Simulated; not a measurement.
The calculation used DFT PBE, scalar-relativistic, plane waves, PAW. All cells share a 420 eV cutoff and Γ-centred k meshes spaced at most about 0.3 Å⁻¹ (about 0.25 or finer for metals, 2π included). No spin polarisation.

Each guess is relaxed in cell and atoms at zero pressure, on a coarse mesh first where it starts far from rest and then on a converged one. The steps can't lower the symmetry of the start, but it can rise. Energies are static (0 K, no zero-point motion).

Two unrelaxed guesses for Cd₃InO:

A.

```xyz
5
Lattice="4.7188 0.0000 0.0000 0.0000 4.7188 0.0000 0.0000 0.0000 4.7188" Properties=species:S:1:pos:R:3 pbc="T T T"
Cd    2.3594    0.0000    0.0000
Cd    0.0000    2.3594    0.0000
Cd    0.0000    0.0000    2.3594
In    2.3594    2.3594    2.3594
O     0.0000    0.0000    0.0000
```

B.

```xyz
5
Lattice="4.4895 0.0000 0.0000 0.0000 4.6145 0.0000 0.0000 0.0000 6.1642" Properties=species:S:1:pos:R:3 pbc="T T T"
Cd    0.0000    0.0000    1.1561
Cd    0.0000    0.0000    5.0081
Cd    0.0000    2.3073    0.0000
In    0.0000    2.3073    3.0821
O     2.2447    0.0000    0.0000
```

**Question.** Where do they end, and which end is lower?

**Answer.** B ends lower, by 110 meV/atom. A: Pm-3m at 21.0 Å³/atom → Pm-3m (antiperovskite type) at 21.1 Å³/atom; B: Pmmm at 25.5 Å³/atom → Pmmm at 22.3 Å³/atom. Counting Cd or In atoms around O (for each partner element, those within 1.25 times its shortest distance or 1.15 times the sum of covalent radii, where it is the nearest in units of that sum or under 1.3), the end of A has O 6 and the end of B has O 4. End of A. Conventional cell: a = 4.724 Å. Around Cd lie 2 O at 2.36 Å, 4 In at 3.34 Å and 8 Cd at 3.34 Å; around In lie 12 Cd at 3.34 Å; O is surrounded by 6 Cd at 2.36 Å. End of B. Conventional cell: a = 3.229 Å, b = 5.809 Å, c = 5.937 Å. Cd on a site of symmetry mm2 is surrounded by 2 O at 2.27 Å, 1 Cd at 2.74 Å, 5 Cd at 3.19–3.31 Å and 2 In at 3.21 Å; around In lie 2 Cd at 2.97 Å, 4 Cd at 3.21 Å and 2 In at 3.23 Å; around O lie 4 Cd at 2.27 Å, 2 O at 3.23 Å and 4 Cd at 3.32 Å; 1 more site not described.

Ends held by symmetry can be saddle points.
